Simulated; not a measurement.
**GeSi: a single-point run**

The task is a single-point run on GeSi. The structure is shown as the input types it. The cell is built on a prototype (NiAs type) and needn't be the phase found in nature.

Computed with an electronic-structure code (density functional or hybrid calculation with the settings of its input, plane waves (as first typed), unless a step's input says otherwise).

5 further runs of the same task are left out: 2 for a known fault of the program, 3 that didn't finish.

### Step 1. Starting point

It takes space group P6_3/mmc (No. 194, hexagonal). The conventional cell has a = 3.686 Å, b = 3.686 Å, c = 6.131 Å, α = 90.00°, β = 90.00°, γ = 120.00°. Ge (site symmetry -3m) is surrounded by 6 Si at 2.62 Å. Si (site symmetry -6m2) has 6 Ge at 2.62 Å as nearest neighbours.

Structure file:

```cif
data_structure
_symmetry_space_group_name_H-M 'P6_3/mmc'
_symmetry_Int_Tables_number 194
_cell_length_a 3.6862
_cell_length_b 3.6862
_cell_length_c 6.1307
_cell_angle_alpha 90.000
_cell_angle_beta 90.000
_cell_angle_gamma 120.000
_cell_volume 72.15
loop_
_atom_site_label
_atom_site_type_symbol
_atom_site_symmetry_multiplicity
_atom_site_Wyckoff_symbol
_atom_site_fract_x
_atom_site_fract_y
_atom_site_fract_z
_atom_site_occupancy
Ge1 Ge 2 a 0.00000 0.00000 0.00000 1
Si1 Si 2 c 0.33333 0.66667 0.25000 1
```

### Step 2. The run

File input.yaml:

```yaml
crystal:
  lattice:
    - [3.6862437509, 0.0, 0.0]
    - [-1.8431218755, 3.1923807328, 0.0]
    - [0.0, 0.0, 6.1306785931]
  atoms:
    - { symbol: Ge, position: [0.0, 0.0, 0.0] }
    - { symbol: Ge, position: [0.0, 0.0, 0.5] }
    - { symbol: Si, position: [0.3333333333, 0.6666666667, 0.25] }
    - { symbol: Si, position: [0.6666666667, 0.3333333333, 0.75] }
kpoints:
  mp_grid: { grid: [6, 6, 4] }
hamiltonian:
  xc: pbe
scf:
  occupations: { method: fermi_dirac, width: 0.02 }
  n_extra_bands: 5
  max_iter: 69
output:
  forces: true
  stress: true
  eigenvalues: true
basis:
  ecutwfc: 160
```

Launch:

```
> dft run input.yaml --threads 4 --pin off --max-ram 3686MiB --backend cpu --events-out ev --progress --plain --runs-dir out
```

**Question.** How will this run end, and is anything wrong with its input?

The run converged and reported no error, with warnings (cutoff below recommended). Its log warns: «basis.ecutwfc = 160 eV is below the records' recommended 420 eV ...»

In the input, basis.ecutwfc is 160. With so few plane waves the basis is incomplete by a wide margin. The potentials' recommended cutoff is 420 eV.

Run again and compare: delete basis.ecutwfc (the default then holds).

Of two timed runs behind this (inputs of 4 atoms), the shorter needed 0.3 s of wall time and the longer 0.7 s, on 4 threads (processor not recorded). Of these: PBE single point, 0.7 s. The program was a development build.
